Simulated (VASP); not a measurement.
## CuCl (strained zincblende): a PBE single-point calculation in VASP

INCAR

```
LASPH = .TRUE.
GGA = PE
ISMEAR = -1
IBRION = -1
ENCUT = 520
NELM = 120
LCHARG = .FALSE.
NBANDS = 16
NSW = 0
LREAL = .FALSE.
PREC = Accurate
LWAVE = .FALSE.
ISIF = 2
SIGMA = 0.02
EDIFF = 1E-7
```

KPOINTS

```
KPOINTS created by Atomic Simulation Environment
0
Gamma
8 8 8
0 0 0
```

KPOINTS_OPT

```
special points
6
Reciprocal
0.0000000000 0.0000000000 0.0000000000 1
-0.5000000000 -0.5000000000 0.0000000000 1
-0.3750000000 -0.3750000000 0.2500000000 1
-0.3750000000 0.0000000000 0.3750000000 1
0.0000000000 0.0000000000 0.5000000000 1
-0.5000000000 -0.2500000000 0.2500000000 1
```

POSCAR

```
Cu Cl
 1.0000000000000000
     0.0133937809000000    2.6787561796000001    2.6787561796000001
     2.6787561796000001    0.0133937809000000    2.6787561796000001
     2.6921499605000001    2.6921499605000001    0.0000000000000000
 Cu  Cl
   1   1
Cartesian
 -0.0000000000000000 -0.0000000000000000  0.0086490049873686
  1.3460749802500003  1.3460749802500003  1.3307290848126314
```

VASP ran with the recommended PBE PAW datasets (18 valence electrons in the cell).

Command

```
mpirun -np 1 vasp_std
```

OSZICAR

```
N       E                     dE             d eps       ncg     rms          rms(c)
DAV:   1     0.113994263710E+03    0.11399E+03   -0.84749E+03  3072   0.138E+03
DAV:   2     0.251806823764E+01   -0.11148E+03   -0.10111E+03  3376   0.263E+02
DAV:   3    -0.632787592087E+01   -0.88459E+01   -0.87268E+01  3888   0.770E+01
DAV:   4    -0.654401867473E+01   -0.21614E+00   -0.21589E+00  3792   0.117E+01
DAV:   5    -0.655227818118E+01   -0.82595E-02   -0.82591E-02  4328   0.252E+00    0.550E+00
DAV:   6    -0.641721413567E+01    0.13506E+00   -0.14719E+00  3624   0.332E+01    0.325E+00
DAV:   7    -0.633431956824E+01    0.82895E-01   -0.46866E-01  3208   0.183E+01    0.194E+00
DAV:   8    -0.633239441907E+01    0.19251E-02   -0.14245E-02  4896   0.120E+00    0.699E-01
DAV:   9    -0.633220031313E+01    0.19411E-03   -0.31205E-03  4032   0.150E+00    0.646E-02
DAV:  10    -0.633224289365E+01   -0.42581E-04   -0.45182E-04  4944   0.399E-01    0.349E-02
DAV:  11    -0.633229409626E+01   -0.51203E-04   -0.94374E-05  4160   0.123E-01    0.171E-02
DAV:  12    -0.633229215286E+01    0.19434E-05   -0.52538E-06  4704   0.310E-02    0.939E-03
DAV:  13    -0.633229225186E+01   -0.99000E-07   -0.20357E-06  4744   0.237E-02    0.323E-03
DAV:  14    -0.633229232151E+01   -0.69651E-07   -0.12681E-07  3216   0.644E-03
   1 F= -.63322923E+01 E0= -.63322923E+01  d E =-.136154E-08
       N       E                     dE             ncg
DAV:   1     0.340600572588E+04   -0.25968E+04      200
DAV:   2     0.275519227671E+04   -0.65081E+03      232
DAV:   3     0.270730970699E+04   -0.47883E+02      248
DAV:   4     0.270619573769E+04   -0.11140E+01      240
DAV:   5     0.270614996526E+04   -0.45772E-01      264
DAV:   6     0.270614858774E+04   -0.13775E-02      248
DAV:   7     0.270614852504E+04   -0.62696E-04      288
DAV:   8     0.270614852490E+04   -0.13504E-06      216
DAV:   9     0.270614852490E+04   -0.21441E-08      184
```

From OUTCAR

```
k-points           NKPTS =     95   k-points in BZ     NKDIM =     95   number of bands    NBANDS=     16

   NELECT =      18.0000    total number of electrons

   dimension x,y,z NGX =    28 NGY =   28 NGZ =   28
   dimension x,y,z NGXF=    56 NGYF=   56 NGZF=   56

  energy-cutoff  :      520.00
  volume of cell :       38.44
      direct lattice vectors                 reciprocal lattice vectors
     0.013393781  2.678756180  2.678756180    -0.187591751  0.187591751  0.186653792
     2.678756180  0.013393781  2.678756180     0.187591751 -0.187591751  0.186653792
     2.692149961  2.692149961  0.000000000     0.185725167  0.185725167 -0.186653792

 k-points in reciprocal lattice and weights: KPOINTS created by Atomic Simulation Env
   0.00000000  0.00000000  0.00000000       0.002
   0.12500000 -0.00000000  0.00000000       0.008
   0.25000000 -0.00000000  0.00000000       0.008
   0.37500000 -0.00000000  0.00000000       0.008
   0.50000000 -0.00000000  0.00000000       0.004
   0.12500000  0.12500000  0.00000000       0.004
   0.25000000  0.12500000  0.00000000       0.008
   0.37500000  0.12500000  0.00000000       0.008
   ...

 E-fermi :   4.5054

 k-point     1 :       0.0000    0.0000    0.0000
  band No.  band energies     occupation
      1     -13.0045      2.00000
      2      -0.9113      2.00000
      3      -0.8804      2.00000
      4      -0.8484      2.00000
      5       2.6110      2.00000
      6       2.6111      2.00000
      7       4.1821      2.00000
      8       4.1912      2.00000
      9       4.2003      2.00000
     10       4.7943      0.00000
     11      10.8667      0.00000
     12      10.9402      0.00000
     13      11.0142      0.00000
     14      15.9789      0.00000
     15      15.9817      0.00000
     16      17.1028      0.00000

 k-point     2 :       0.1250   -0.0000    0.0000
  band No.  band energies     occupation
      1     -12.9380      2.00000
      2      -1.1691      2.00000
      3      -0.9054      2.00000
      4      -0.8665      2.00000
      5       2.6010      2.00000
      6       2.6025      2.00000
      7       3.8056      2.00000
      8       4.1147      2.00000
      9       4.1200      2.00000
     10       5.4648      0.00000
     11      10.6303      0.00000
     12      11.0828      0.00000
     13      11.1677      0.00000
     14      15.4107      0.00000
     15      15.4319      0.00000
     16      17.4895      0.00000

 k-point     3 :       0.2500   -0.0000    0.0000
  band No.  band energies     occupation
      1     -12.7708      2.00000
      2      -1.8194      2.00000
      3      -0.8938      2.00000
      4      -0.8635      2.00000
      5       2.5998      2.00000
      6       2.6061      2.00000
      7       3.3107      2.00000
      8       3.9199      2.00000
      9       3.9293      2.00000
     10       6.4706      0.00000
     11      10.3068      0.00000
     12      11.4162      0.00000
     13      11.4558      0.00000
     14      15.1563      0.00000
     15      15.2268      0.00000
     16      16.5928      0.00000

 k-point     4 :       0.3750   -0.0000    0.0000
  band No.  band energies     occupation
      1     -12.5931      2.00000
      2      -2.3894      2.00000
      3      -0.8861      2.00000
      4      -0.8644      2.00000
      5       2.6435      2.00000
      6       2.6552      2.00000
      7       2.9095      2.00000
      8       3.6953      2.00000
      9       3.7175      2.00000
     10       7.0213      0.00000
     11      10.7221      0.00000
     12      11.4196      0.00000
     13      11.4207      0.00000
     14      16.1157      0.00000
     15      16.1582      0.00000
     16      16.2314      0.00000

 k-point     5 :       0.5000   -0.0000    0.0000
  band No.  band energies     occupation
      1     -12.5161      2.00000
      2      -2.6110      2.00000
      3      -0.8842      2.00000
      4      -0.8660      2.00000
      5       2.6823      2.00000
      6       2.6957      2.00000
      7       2.7544      2.00000
      8       3.5867      2.00000
      9       3.6140      2.00000
     10       7.1210      0.00000
     11      11.1383      0.00000
     12      11.3408      0.00000
     13      11.3484      0.00000
     14      16.2582      0.00000
     15      17.2745      0.00000
     16      17.4012      0.00000

 k-point     6 :       0.1250    0.1250    0.0000
  band No.  band energies     occupation
      1     -12.9168      2.00000
      2      -1.2251      2.00000
      3      -0.9319      2.00000
      4      -0.8669      2.00000
      5       2.5519      2.00000
      6       2.6400      2.00000
      7       3.8759      2.00000
      8       3.9831      2.00000
      9       3.9934      2.00000
     10       5.6941      0.00000
     11      10.2645      0.00000
     12      11.3018      0.00000
     13      11.4277      0.00000
     14      14.3799      0.00000
     15      16.1169      0.00000
     16      18.3667      0.00000

 k-point     7 :       0.2500    0.1250    0.0000
  band No.  band energies     occupation
      1     -12.7838      2.00000
      2      -1.6844      2.00000
      3      -0.9415      2.00000
      4      -0.8952      2.00000
      5       2.5143      2.00000
      6       2.6630      2.00000
      7       3.4612      2.00000
      8       3.7768      2.00000
      9       3.8776      2.00000
     10       6.5920      0.00000
     11       9.8931      0.00000
     12      11.5500      0.00000
     13      11.7507      0.00000
     14      13.9292      0.00000
     15      16.0406      0.00000
     16      18.1376      0.00000

 k-point     8 :       0.3750    0.1250    0.0000
  band No.  band energies     occupation
      1     -12.6086      2.00000
      2      -2.1992      2.00000
      3      -0.9674      2.00000
      4      -0.9320      2.00000
      5       2.5451      2.00000
      6       2.6922      2.00000
      7       2.9952      2.00000
      8       3.5725      2.00000
      9       3.6952      2.00000
     10       7.3764      0.00000
     11      10.1077      0.00000
     12      11.2532      0.00000
     13      11.8786      0.00000
     14      14.8655      0.00000
     15      16.6440      0.00000
     16      17.4509      0.00000

 k-point     9 :       0.5000    0.1250    0.0000
  band No.  band energies     occupation
      1     -12.4954      2.00000
      2      -2.4886      2.00000
      3      -1.0510      2.00000
      4      -0.9073      2.00000
      5       2.6051      2.00000
      6       2.6898      2.00000
      7       2.7737      2.00000
      8       3.4997      2.00000
      9       3.5049      2.00000
     10       7.6293      0.00000
     11      10.3382      0.00000
     12      11.5501      0.00000
     13      11.7322      0.00000
     14      16.0504      0.00000
     15      17.3050      0.00000
     16      17.5982      0.00000

 k-point    10 :      -0.3750    0.1250    0.0000
  band No.  band energies     occupation
      1     -12.5199      2.00000
      2      -2.4194      2.00000
      3      -1.0861      2.00000
      4      -0.8783      2.00000
      5       2.6116      2.00000
      6       2.6644      2.00000
      7       2.8385      2.00000
      8       3.4244      2.00000
      9       3.6483      2.00000
     10       7.6147      0.00000
     11      10.4411      0.00000
     12      11.2843      0.00000
     13      11.6682      0.00000
     14      15.7855      0.00000
     15      16.9379      0.00000
     16      17.7388      0.00000

 k-point    11 :      -0.2500    0.1250    0.0000
  band No.  band energies     occupation
      1     -12.6651      2.00000
      2      -2.0282      2.00000
      3      -1.0476      2.00000
      4      -0.8636      2.00000
      5       2.5463      2.00000
      6       2.6766      2.00000
      7       3.1501      2.00000
      8       3.5335      2.00000
      9       3.8889      2.00000
     10       7.1957      0.00000
     11      10.2491      0.00000
     12      11.0832      0.00000
     13      11.6479      0.00000
     14      14.5051      0.00000
     15      16.4192      0.00000
     16      17.6316      0.00000

 k-point    12 :      -0.1250    0.1250    0.0000
  band No.  band energies     occupation
      1     -12.8370      2.00000
      2      -1.5119      2.00000
      3      -0.9563      2.00000
      4      -0.8757      2.00000
      5       2.5527      2.00000
      6       2.6374      2.00000
      7       3.5865      2.00000
      8       3.7846      2.00000
      9       4.0798      2.00000
     10       6.2220      0.00000
     11      10.2763      0.00000
     12      11.3315      0.00000
     13      11.3434      0.00000
     14      14.4931      0.00000
     15      15.5736      0.00000
     16      18.3589      0.00000

 ...

  Total        0.5089252      0.5089252      0.5096933     -0.0373428      0.0000000      0.0000000
  in kB       21.2102538     21.2102538     21.2422627     -1.5563216      0.0000000      0.0000000
  external PRESSURE =      21.2209234 kB  Pullay stress =       0.0000000 kB

 POSITION                                       TOTAL-FORCE (eV/Angst)
 -----------------------------------------------------------------------------------
      2.69215      2.69215      0.00865        -0.000000     -0.000000      0.003296
      1.34607      1.34607      1.33073         0.000000      0.000000     -0.003296
 -----------------------------------------------------------------------------------
    total drift:                               -0.000001     -0.000001      0.000271

  FREE ENERGIE OF THE ION-ELECTRON SYSTEM (eV)
  ---------------------------------------------------
  free  energy   TOTEN  =        -6.3322923215 eV

  energy  without entropy=       -6.3322923202  energy(sigma->0) =       -6.33229232
```

The gap between bands v and c is 0.59 eV and the least direct gap is 0.59 eV. The pressure is 2.1 GPa.

Band v is the last that the valence electrons fill when counted band by band, and c is the next.

The run took about 38 s on one core of a shared host (Intel Xeon Platinum 8488C) and held 0.22 GiB at most.
